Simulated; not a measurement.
What strain does to LuAs (zincblende)

LuAs built on the zincblende prototype, relaxed with r2SCAN in a plane-wave code. Space group F-43m (No. 216), cubic; conventional cell a = 6.311 Å, 31.42 Å³ an atom. Around Lu lie 4 As at 2.73 Å; around As lie 4 Lu at 2.73 Å.

The axes x, y and z are those of this cell:
```yaml
crystal:
  lattice:
    - [0.00000, 3.15538, 3.15538]
    - [3.15538, 0.00000, 3.15538]
    - [3.15538, 3.15538, 0.00000]
  atoms:
    - { symbol: Lu, position: [0.00000, 0.00000, 0.00000] }
    - { symbol: As, position: [0.25000, 0.25000, 0.25000] }
```

Unstrained: With PBE the gap is 1.648 eV and direct, at X. The r2SCAN gap is direct at X: 1.982 eV. With HSE06 the gap is 2.373 eV and direct, at X. Meshes: PBE 8×8×8, r2SCAN 8×8×8, HSE06 6×6×6. Strains are changes of length per length, and xy shears are angles. After each strain the atoms were relaxed again with r2SCAN within the symmetry that the strain leaves, so tilts or polar shifts that break it weren't tested; points keep the names that they have in the unstrained zone. These are computed values for a spin-unpolarised cell that may be hypothetical; none is a measurement.

Changes of the least gap in eV (an overlap counts as a negative gap):

| strain | volume change (%) | space group | PBE | r2SCAN | HSE06 | energy rise, r2SCAN (meV/atom) |
| --- | --- | --- | --- | --- | --- | --- |
| xy shear, engineering strain (angle) +1.98 % | 0.0 | Imm2 | -0.065 | -0.068 | -0.073 | 0.6 |
| uniaxial +5.07 % along x | +5.1 | I-4m2 | -0.138 | -0.146 | -0.152 | 16.6 |

Xy shear, engineering strain (angle) +1.98 %. HSE06: the gap goes from 2.373 to 2.300 eV (-0.073 eV). Stress change with r2SCAN, compression positive: xx 0.00, yy 0.00, zz -0.02, xy -0.32 GPa.

Uniaxial +5.07 % along x, other directions held. HSE06: the gap goes from 2.373 to 2.221 eV (-0.152 eV). Stress change with r2SCAN, compression positive: xx -3.28, yy -2.31, zz -2.31 GPa.

The runs are scalar-relativistic, without spin-orbit coupling.

The meshes of the hybrids are coarse, so their gaps aren't converged to the digits shown.

Run times: 12 timed runs behind this (inputs of 2 atoms) took 3.9 s to 4 min of wall time each (median 21 s), on 2 to 4 threads of Arm Neoverse N1 (where recorded). For example: PBE single point (2 runs), 3.9 to 5.9 s each on 4 threads; PBE band structure, 9.6 s on 2 threads; r2SCAN single point (3 runs), 9.5 to 20 s each on 2 to 4 threads; PBE relaxation, 22 s on 2 threads; r2SCAN relaxation, 27 s on 2 threads; HSE06 single point (3 runs), 87 s to 4 min each on 2 to 4 threads. Each time covers all that its run computed. Some hosts were shared, and the program was a development build.
